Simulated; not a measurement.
input.yaml

```yaml
crystal:
  lattice:
    - [2.3107965904, -3.8729245499, 0.0]
    - [2.3107965904, 3.8729245499, 0.0]
    - [0.0, 0.0, 4.5463106024]
  atoms:
    - { symbol: Ga, position: [0.8442122853, 0.1557877147, 0.0839450138] }
    - { symbol: Ga, position: [0.6557877147, 0.3442122853, 0.5839450138] }
    - { symbol: Ga, position: [0.1557877147, 0.8442122853, 0.9160549862] }
    - { symbol: Ga, position: [0.3442122853, 0.6557877147, 0.4160549862] }
hamiltonian:
  xc: pbe
  pseudopotentials:
    kind: paw_fr
    paw:
      Ga: "pseudopotentials/Ga.paw"
basis:
  ecutwfc: 420
  fft_grid_basis: typed
kpoints:
  mp_grid: { grid: [8, 8, 7], shift: [0, 0, 0] }
magnetization:
  noncollinear: true
  spin_orbit: true
scf:
  occupations: { method: fermi_dirac, width: 0.1 }
```

Terminal output

```
Engine: dft, x86_64-unknown-linux-gnu
Pseudopotentials: kind: paw_fr
Pseudopotential: Ga, paw_fr, valence charge 13, recommended cutoff 420 eV (normal) 
Functional definition: PBE
  parameter kappa = 0.804
  parameter beta = 0.06672455060314922
  exchange = pbe_x(kappa = kappa, mu = beta*pi^2/3)
  correlation = pbe_c(beta = beta)
non-collinear run that drives no moment, with spin-orbit: no starting moment large enough to seed its density (crystal.atoms[].spin), no starting occupations that ask for one, no magnetisation constraint and no magnetic field, so the semilocal B_xc is pinned to zero
Crystal: 4 atoms, lattice volume = 81.375 Å³
Basis set: ecut = 420 eV, 1589 PW (Γ)
Bands: 64, of which v1, the nominal top of the filled ones, is band 52 counted from 1 (51 counted from 0)
Symmetry: 8 space group operations + 8 with time reversal
Magnetic group: BNS 64.470 (UNI 568), of the structure as read, at distance tolerance 4.3e-5 Å
k-points: 84 of 448
Projection manifold: j_resolved (fully-relativistic pseudo-atomic orbitals)
Non-local potential: Ga, projectors of the file, l = 0: 2, l = 1: 4, l = 2: 6, l = 3: 2
PAW form: soft (Blöchl's): semilocal exchange-correlation on the pseudo side does not see the compensation charge
PAW one-centre angular grid: Ga, 590 points (default); XC on 64 Gauss nodes
Initial density: superposition of atomic densities (chi_scale 0.1, normalization cell)
Initial wavefunctions: pseudopotential atomic-orbital guess
Functional: x = pbe(κ = 0.804, μ = 0.2195149727645171), c = pbe(β = 0.06672455060314922)
SCF iter   1: F=—  HF=-15132.493839 eV  |F-HF|=—  |Δ(HF+E_count)|=         —  Δρ=2.60e-2  dr2=4.28e-1  dr2_m=0.00e0 (ungated)  ethr=3.10e-3  |M|=0.00e0 ∫|m|=0.00e0 μB  |m|>n=0.0e0 m-floor=0.0e0 τ_xc=0.0e0  β_m=0.30  ⟨swp⟩=5.8  Hψ=11352  notcnv=0  defer=26
spin=Noncollinear: Kerker preconditioning applied to the charge; magnetization (m_x, m_y, m_z) channels mix plain (no charge-response kernel on spin).
SCF iter   2: F=—  HF=-15132.434071 eV  |F-HF|=—  |Δ(HF+E_count)|=   5.98e-2  Δρ=2.05e-2  dr2=2.51e-1  dr2_m=0.00e0 (ungated)  ethr=8.23e-4  |M|=0.00e0 ∫|m|=0.00e0 μB  |m|>n=0.0e0 m-floor=0.0e0 τ_xc=0.0e0  β_m=0.62  ⟨swp⟩=2.0  Hψ=3434  notcnv=0  defer=222
SCF iter   3: F=—  HF=-15132.413707 eV  |F-HF|=—  |Δ(HF+E_count)|=   2.04e-2  Δρ=6.22e-3  dr2=2.98e-2  dr2_m=0.00e0 (ungated)  ethr=4.83e-4  |M|=0.00e0 ∫|m|=0.00e0 μB  |m|>n=0.0e0 m-floor=0.0e0 τ_xc=0.0e0  β_m=0.62  ⟨swp⟩=2.0  Hψ=2861  notcnv=0  defer=222
SCF iter   4: F=—  HF=-15132.411817 eV  |F-HF|=—  |Δ(HF+E_count)|=   1.89e-3  Δρ=1.61e-3  dr2=3.26e-3  dr2_m=0.00e0 (ungated)  ethr=5.72e-5  |M|=0.00e0 ∫|m|=0.00e0 μB  |m|>n=0.0e0 m-floor=0.0e0 τ_xc=0.0e0  β_m=0.81  ⟨swp⟩=2.0  Hψ=4795  notcnv=0  defer=222
SCF iter   5: F=—  HF=-15132.411850 eV  |F-HF|=—  |Δ(HF+E_count)|=   3.29e-5  Δρ=5.19e-4  dr2=3.07e-4  dr2_m=0.00e0 (ungated)  ethr=6.27e-6  |M|=0.00e0 ∫|m|=0.00e0 μB  |m|>n=0.0e0 m-floor=0.0e0 τ_xc=0.0e0  β_m=0.89  ⟨swp⟩=3.0  Hψ=4844  notcnv=0  defer=222
SCF iter   6: F=—  HF=-15132.411904 eV  |F-HF|=—  |Δ(HF+E_count)|=   5.35e-5  Δρ=2.26e-4  dr2=8.24e-5  dr2_m=0.00e0 (ungated)  ethr=5.90e-7  |M|=0.00e0 ∫|m|=0.00e0 μB  |m|>n=0.0e0 m-floor=0.0e0 τ_xc=0.0e0  β_m=0.94  ⟨swp⟩=2.0  Hψ=4613  notcnv=0  defer=222
SCF iter   7: F=—  HF=-15132.411935 eV  |F-HF|=—  |Δ(HF+E_count)|=   3.13e-5  Δρ=6.30e-5  dr2=4.20e-6  dr2_m=0.00e0 (ungated)  ethr=1.58e-7  |M|=0.00e0 ∫|m|=0.00e0 μB  |m|>n=0.0e0 m-floor=0.0e0 τ_xc=0.0e0  β_m=0.97  ⟨swp⟩=2.0  Hψ=4766  notcnv=0  defer=222
SCF iter   8: F=—  HF=-15132.411936 eV  |F-HF|=—  |Δ(HF+E_count)|=   1.51e-6  Δρ=1.15e-5  dr2=1.28e-7  dr2_m=0.00e0 (ungated)  ethr=8.07e-9  |M|=0.00e0 ∫|m|=0.00e0 μB  |m|>n=0.0e0 m-floor=0.0e0 τ_xc=0.0e0  β_m=0.99  ⟨swp⟩=2.0  Hψ=4777  notcnv=0  defer=222
SCF iter   9: F=-15132.411937 eV  HF=-15132.411937 eV  |F-HF|=2.78e-9  |Δ(HF+E_count)|=   1.20e-7  Δρ=1.77e-6  dr2=2.86e-9  dr2_m=0.00e0 (ungated)  ethr=1.92e-10  |M|=0.00e0 ∫|m|=0.00e0 μB  |m|>n=0.0e0 m-floor=0.0e0 τ_xc=0.0e0  ⟨swp⟩=2.0  Hψ=5217  notcnv=0
SCF 1 converged in 9 iterations: F = -15132.411937 eV  dr2 = 2.86e-9
SCF converged after 9 iterations
Magnetization: |M| = 0.0000 μB,  M = (+0.0000, +0.0000, +0.0000) μB
Absolute magnetization: 0.0000 μB (∫|m|)
  site 0: m = (+0.0000, +0.0000, +0.0000) μB, |m| = 0.0000 μB  (R = 1.04 Å)
  site 1: m = (+0.0000, +0.0000, +0.0000) μB, |m| = 0.0000 μB  (R = 1.04 Å)
  site 2: m = (+0.0000, +0.0000, +0.0000) μB, |m| = 0.0000 μB  (R = 1.04 Å)
  site 3: m = (+0.0000, +0.0000, +0.0000) μB, |m| = 0.0000 μB  (R = 1.04 Å)
Free energy (F): -15132.411937 eV
Harris-Foulkes:  -15132.411937 eV  (|F-HF|=2.78e-9)
Internal energy: -15132.378528 eV  (E = F + TS)
E sigma→0 (E₀):  -15132.395232 eV
Entropy (-TS):   -0.033408 eV (-8.352 meV/atom)
Fermi energy:    8.576284 eV
--- Per-component energies (eV) ---
  E_band       = -201.366733
  E_kinetic    = 459.857823
  E_local      = -7694.975912  (includes V_loc(G=0)·N_el)
  E_nonlocal   = 1690.942419
  E_hartree    = 3601.766646
  E_xc         = -276.782389
  E_vxc        = -231.950120  (∫ρ·V_xc dr)
  E_paw        = -7946.447143  (= ΣΔE_a)
  E_vpaw       = -1628.772766  (= ΣTr[D̂ρ^β])
  E_aug_tail   = -0.000472  (compensation charges beyond the density's cutoff)
  E_ewald      = -4966.739500
  E_smearing   = -0.033408  (= −TS)
  E_closure    = -0.000000  (closes the sum)
  Σ components = -15132.411937   (vs F -15132.411937, Δ=0.00e0)
```

The run behind this (4 atoms in its input) took 80 s of wall time on one thread (processor not recorded). The program was a development build.
